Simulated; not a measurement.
input.yaml

```yaml
crystal:
  lattice:
    - [3.1953117277, 0.0, 0.0]
    - [-1.5976558638, 2.7672211292, 0.0]
    - [0.0, 0.0, 5.1879445283]
  atoms:
    - { symbol: Mg, position: [0.3333333333, 0.6666666667, 0.25] }
    - { symbol: Mg, position: [0.6666666667, 0.3333333333, 0.75] }
hamiltonian:
  xc: pbe
  pseudopotentials:
    kind: paw
    paw:
      Mg: "pseudopotentials/Mg.paw"
basis:
  ecutwfc: 420
  fft_grid_basis: typed
kpoints:
  mp_grid: { grid: [6, 6, 3], shift: [0, 0, 0] }
magnetization:
  spin_polarized: false
scf:
  occupations: { method: fermi_dirac, width: 0.1 }
  lower_state_search: "off"
output:
  stress: true
```

Terminal output

```
Engine: dft, x86_64-unknown-linux-gnu
Pseudopotentials: kind: paw
Pseudopotential: Mg, paw, valence charge 10, recommended cutoff 420 eV (normal) 
Functional definition: PBE
  parameter kappa = 0.804
  parameter beta = 0.06672455060314922
  exchange = pbe_x(kappa = kappa, mu = beta*pi^2/3)
  correlation = pbe_c(beta = beta)
Crystal: 2 atoms, lattice volume = 45.873 Å³
Basis set: ecut = 420 eV, 917 PW (Γ)
Bands: 14, of which v1, the nominal top of the filled ones, is band 10 counted from 1 (9 counted from 0)
Symmetry: 24 space group operations
Space group: P63/mmc (ITA 194), of the structure as read, at distance tolerance 3.6e-5 Å
k-points: 14 of 108
Non-local potential: Mg, projectors of the file, l = 0: 3, l = 1: 2, l = 2: 1
PAW form: soft (Blöchl's): semilocal exchange-correlation on the pseudo side does not see the compensation charge
PAW one-centre angular grid: Mg, 110 points (default); XC on 64 Gauss nodes
Initial density: superposition of atomic densities (neutral atoms: chi_scale 0, normalization atom), corrected by the library's trained network
Initial wavefunctions: pseudopotential atomic-orbital guess
Functional: x = pbe(κ = 0.804, μ = 0.2195149727645171), c = pbe(β = 0.06672455060314922)
SCF iter   1: F=—  HF=-3847.532285 eV  |F-HF|=—  |Δ(HF+E_count)|=         —  Δρ=8.94e-4  dr2=4.30e-4  ethr=1.77e-3  ⟨swp⟩=5.1  Hψ=1004  notcnv=0
SCF iter   2: F=—  HF=-3847.531894 eV  |F-HF|=—  |Δ(HF+E_count)|=   3.91e-4  Δρ=3.84e-4  dr2=6.28e-5  ethr=2.15e-6  ⟨swp⟩=2.1  Hψ=409  notcnv=0
SCF iter   3: F=—  HF=-3847.531908 eV  |F-HF|=—  |Δ(HF+E_count)|=   1.42e-5  Δρ=1.00e-4  dr2=3.13e-6  ethr=3.14e-7  ⟨swp⟩=2.4  Hψ=341  notcnv=0
SCF iter   4: F=—  HF=-3847.531909 eV  |F-HF|=—  |Δ(HF+E_count)|=   1.46e-7  Δρ=3.02e-5  dr2=2.00e-7  ethr=1.57e-8  ⟨swp⟩=2.9  Hψ=344  notcnv=0
iter 5 did not close the SCF: its close was put off for the readings that it lacked (scf_convergence_deferred on its scf_iter line)
SCF iter   5: F=-3847.531909 eV  HF=-3847.531909 eV  |F-HF|=3.93e-9  |Δ(HF+E_count)|=   1.51e-8  Δρ=3.27e-6  dr2=3.03e-9  ethr=1.00e-9  ⟨swp⟩=2.0  Hψ=339  notcnv=0
SCF iter   6: F=-3847.531909 eV  HF=-3847.531909 eV  |F-HF|=3.24e-10  |Δ(HF+E_count)|=   2.23e-9  Δρ=1.02e-6  dr2=2.40e-10  ethr=1.51e-11  ⟨swp⟩=2.0  Hψ=590  notcnv=0
SCF 1 converged in 6 iterations: F = -3847.531909 eV  dr2 = 2.40e-10
SCF converged after 6 iterations
Free energy (F): -3847.531909 eV
Harris-Foulkes:  -3847.531909 eV  (|F-HF|=3.24e-10)
Internal energy: -3847.491954 eV  (E = F + TS)
E sigma→0 (E₀):  -3847.511931 eV
Entropy (-TS):   -0.039954 eV (-19.977 meV/atom)
Fermi energy:    5.644890 eV
--- Per-component energies (eV) ---
  E_band       = -714.728289
  E_kinetic    = 149.782985
  E_local      = -3239.982381  (includes V_loc(G=0)·N_el)
  E_nonlocal   = 191.315977
  E_hartree    = 1156.981478
  E_xc         = -56.826026
  E_vxc        = -73.306177  (∫ρ·V_xc dr)
  E_paw        = -585.025198  (= ΣΔE_a)
  E_vpaw       = -56.502284  (= ΣTr[D̂ρ^β])
  E_aug_tail   = -0.000007  (compensation charges beyond the density's cutoff)
  E_ewald      = -1463.738783
  E_smearing   = -0.039954  (= −TS)
  E_closure    = -0.000000  (closes the sum)
  Σ components = -3847.531909   (vs F -3847.531909, Δ=0.00e0)
--- Stress (GPa, compression-positive) ---
       -0.009880       0.000000       0.000000
        0.000000      -0.009880       0.000000
        0.000000       0.000000       0.401055
  P = ⅓ Tr σ = 0.1271 GPa (1.271 kbar)
```

Launched by

```sh
dft run input.yaml --threads 1 --pin off --max-ram 3584MiB --backend cpu --events-out ev --progress --plain --runs-dir out
```

On 1 thread of Intel(R) Xeon(R) Platinum 8259CL CPU @ 2.50GHz (Skylake/Cascade Lake) (shared host) this took about 0.88 s of wall time and 0.87 s of CPU time.
